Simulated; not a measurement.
**Be started in the widest void in rocksalt MgS, 65 atoms, charge −1**

Theory: DFT, PBEsol, PAW, plane waves.

Command:

```sh
dft run in.yaml --threads 8 --pin off --max-ram 118750MiB --runs-dir r --events-out ev --progress --plain --backend cuda --devices 0, --max-vram 170GiB
```

The input less its lattice and atoms (starting moments on atoms near the defect: 1 μB in all):

```yaml
crystal:
  symmetry: { detect: false }
kpoints:
  mp_grid: { grid: [1, 1, 1], shift: [0.25, 0.25, 0.25] }
hamiltonian:
  xc: pbesol
total_charge: -1
magnetization:
  spin_polarized: true
  initial_magnetization: 1
  spin_locking: { lock_magnetization: hard }
scf:
  occupations: { method: fermi_dirac, width: 0.01 }
relax:
  f_tol: 0.03
  max_steps: 80
  escape_saddle: false
  adjacent_minimum: "off"
output:
  forces: true
  eigenvalues: true
  populations: true
  charged_corrections: { epsilon: 10 }
```

Start:

```
S Mg Be
1.0
    10.36396    0.00000    0.00000
     0.00000   10.36396    0.00000
     0.00000    0.00000   10.36396
S Mg Be
32 32 1
Cartesian
  2.5923 0.0116 10.3454
  2.6061 10.3522 5.1890
  2.5812 5.1850 0.0111
  2.5979 5.1594 5.1321
  7.7277 0.0048 0.0216
  7.7548 10.3539 5.1715
  7.7947 5.1784 10.3488
  7.7671 5.2098 5.1860
  10.3603 2.5997 10.3579
  10.3407 2.5652 5.1691
  10.3374 7.7812 10.3469
  0.0333 7.7459 5.2170
  5.1734 2.5712 10.3382
  5.1818 2.6025 5.1782
  5.1276 7.7601 0.0152
  5.2023 7.7601 5.2217
  0.0073 0.0030 2.5764
  10.3620 10.3485 7.8293
  0.0171 5.1627 2.6017
  10.3597 5.1714 7.7597
  5.1758 0.0453 2.6394
  5.1534 10.3490 7.8097
  5.1566 5.2098 2.5995
  5.1548 5.1724 7.7891
  2.5732 2.5776 2.5701
  2.6055 2.6447 7.7778
  2.6006 7.7631 2.5920
  2.6219 7.7727 7.7873
  7.7670 2.5724 2.5907
  7.7819 2.5788 7.7772
  7.7810 7.7439 2.5790
  7.7393 7.7298 7.7849
  0.0351 0.0049 0.0241
  10.3602 10.3540 5.2105
  10.3358 5.1863 10.3320
  0.0312 5.1823 5.1634
  5.1562 10.3538 0.0078
  5.1886 0.0020 5.1829
  5.1343 5.2111 10.3567
  5.2041 5.1901 5.1766
  2.5642 2.5896 0.0032
  2.6005 2.5718 5.1786
  2.5869 7.7612 0.0073
  2.5738 7.7905 5.1736
  7.7969 2.6054 0.0122
  7.7852 2.5761 5.1979
  7.7507 7.7773 0.0104
  7.7591 7.7869 5.1895
  2.5881 10.3450 2.5889
  2.5904 10.3606 7.7945
  2.5946 5.1886 2.5841
  2.5680 5.1764 7.7538
  7.7628 0.0566 2.5867
  7.7597 10.3451 7.8221
  7.7756 5.1667 2.5988
  7.7632 5.2047 7.7523
  10.3428 2.5802 2.6060
  0.0588 2.5869 7.7941
  10.3457 7.7588 2.5630
  0.0146 7.7923 7.7450
  5.1384 2.5966 2.5877
  5.1654 2.5832 7.7790
  5.1681 7.7368 2.6138
  5.1833 7.7697 7.7735
  3.9016 3.8882 3.8710
```

Steps:

```tsv
step	energy less the first (eV)	largest force component (eV/Å)
start	0.000	1.732
1	-1.509	0.672
2	-1.818	0.134
3	-1.832	0.083
4	-1.835	0.014
```

A structure on the way, about -1.51 eV from the start:

```
S Mg Be
1.0
    10.36396    0.00000    0.00000
     0.00000   10.36396    0.00000
     0.00000    0.00000   10.36396
S Mg Be
32 32 1
Direct
  0.25093 0.00219 0.00244
  0.24878 0.99621 0.50313
  0.24785 0.50109 0.99785
  0.25293 0.49368 0.49207
  0.74992 0.99909 0.00033
  0.74877 0.99872 0.49963
  0.74909 0.49913 0.00201
  0.75324 0.50042 0.50153
  0.00123 0.24940 0.00221
  0.99661 0.24873 0.50162
  0.00127 0.74972 0.99932
  0.00016 0.74978 0.50134
  0.50036 0.25058 0.99873
  0.49541 0.25236 0.49816
  0.50022 0.74994 0.00061
  0.49893 0.75198 0.50019
  0.00225 0.00220 0.24867
  0.00021 0.99898 0.75131
  0.99605 0.50145 0.25033
  0.00208 0.49927 0.74884
  0.50068 0.99510 0.24958
  0.49971 0.00048 0.74850
  0.49253 0.49646 0.25277
  0.50025 0.50017 0.75277
  0.25415 0.25554 0.25484
  0.24715 0.24820 0.75438
  0.24715 0.75473 0.24854
  0.25046 0.74530 0.74845
  0.75289 0.24940 0.24902
  0.74744 0.25064 0.74850
  0.74716 0.74792 0.24985
  0.74887 0.75048 0.75144
  0.00271 0.99895 0.00046
  0.99848 0.00023 0.50097
  0.99660 0.50016 0.99803
  0.00069 0.50032 0.49822
  0.50095 0.00069 0.99759
  0.49928 0.99873 0.49703
  0.49584 0.50179 0.99781
  0.51087 0.50860 0.50939
  0.25064 0.25187 0.00171
  0.24097 0.23858 0.51192
  0.25211 0.74968 0.99859
  0.24736 0.75102 0.49763
  0.75126 0.25038 0.99922
  0.75077 0.24886 0.50047
  0.75140 0.74976 0.00125
  0.74739 0.75043 0.50075
  0.25167 0.00001 0.25317
  0.25101 0.99563 0.75330
  0.23956 0.51135 0.24096
  0.25071 0.49534 0.74939
  0.75010 0.00300 0.24907
  0.74967 0.00136 0.75228
  0.74927 0.49883 0.25219
  0.75098 0.50296 0.75070
  0.99890 0.25227 0.25382
  0.99977 0.24964 0.75278
  0.99578 0.75093 0.24795
  0.00065 0.75075 0.74822
  0.50801 0.23830 0.24206
  0.49676 0.25071 0.75297
  0.49597 0.74698 0.25044
  0.49997 0.75078 0.74860
  0.37743 0.37411 0.37501
```

End:

```
S Mg Be
1.0
    10.36396    0.00000    0.00000
     0.00000   10.36396    0.00000
     0.00000    0.00000   10.36396
S Mg Be
32 32 1
Direct
  0.24993 0.00193 0.00241
  0.24877 0.99589 0.50086
  0.24883 0.50051 0.99637
  0.25529 0.49315 0.49371
  0.74983 0.99980 0.00028
  0.74819 0.00126 0.49968
  0.74831 0.49930 0.00173
  0.75364 0.50023 0.50056
  0.00171 0.25014 0.00242
  0.99565 0.24903 0.50088
  0.99957 0.75005 0.00028
  0.00104 0.74841 0.49971
  0.50027 0.24908 0.99630
  0.49305 0.25534 0.49387
  0.49909 0.74854 0.00171
  0.49999 0.75395 0.50057
  0.00184 0.00208 0.25053
  0.99961 0.99983 0.75046
  0.99591 0.50046 0.24945
  0.00093 0.49929 0.74889
  0.50021 0.99605 0.24942
  0.49905 0.00115 0.74891
  0.49259 0.49290 0.25579
  0.49989 0.50014 0.75435
  0.25753 0.25782 0.25791
  0.24872 0.24899 0.75398
  0.24874 0.75331 0.24934
  0.24967 0.74783 0.74837
  0.75309 0.24901 0.24933
  0.74762 0.24992 0.74835
  0.74750 0.74769 0.25038
  0.74943 0.74965 0.75013
  0.99950 0.99971 0.00009
  0.99711 0.99734 0.50074
  0.99718 0.50033 0.99778
  0.00037 0.49905 0.49957
  0.50009 0.99740 0.99774
  0.49882 0.00060 0.49957
  0.49896 0.49923 0.00099
  0.51723 0.51763 0.51787
  0.25074 0.25094 0.00065
  0.23240 0.23270 0.51707
  0.24931 0.75217 0.99778
  0.25007 0.74894 0.49922
  0.75196 0.24952 0.99775
  0.74873 0.25030 0.49919
  0.74957 0.74977 0.99986
  0.75206 0.75230 0.50046
  0.25079 0.00024 0.25134
  0.24931 0.99731 0.75269
  0.23305 0.51615 0.23345
  0.24990 0.49880 0.74950
  0.75192 0.99734 0.24993
  0.74955 0.99943 0.75027
  0.74872 0.49872 0.25059
  0.75203 0.49996 0.75280
  0.00001 0.25103 0.25137
  0.99707 0.24954 0.75269
  0.99713 0.75213 0.24990
  0.99919 0.74978 0.75026
  0.51603 0.23309 0.23323
  0.49854 0.25014 0.74949
  0.49845 0.74891 0.25058
  0.49972 0.75229 0.75280
  0.37720 0.37684 0.37873
```

The calculation finished and met its thresholds.

Time: 6 s of wall time on one NVIDIA GB200 with 8 processor threads, on a host shared with other runs; peak host memory 1.9 GiB.

Q: How much energy did the relaxation gain, and which atom moved most?

A: 1.83 eV in 4 steps, from a start with small random displacements (neighbours that lie too close to an added atom are first pushed off); atom 61 (Mg) moved 0.33 Å, the median atom 0.04 Å (drift of the whole cell removed).

The moment started at 1 μB and ended at 1.0 μB; no other spin state is shown. The program warned that the state may not be the lowest. The one k point has no symmetry partners, which can distort the end along one axis.
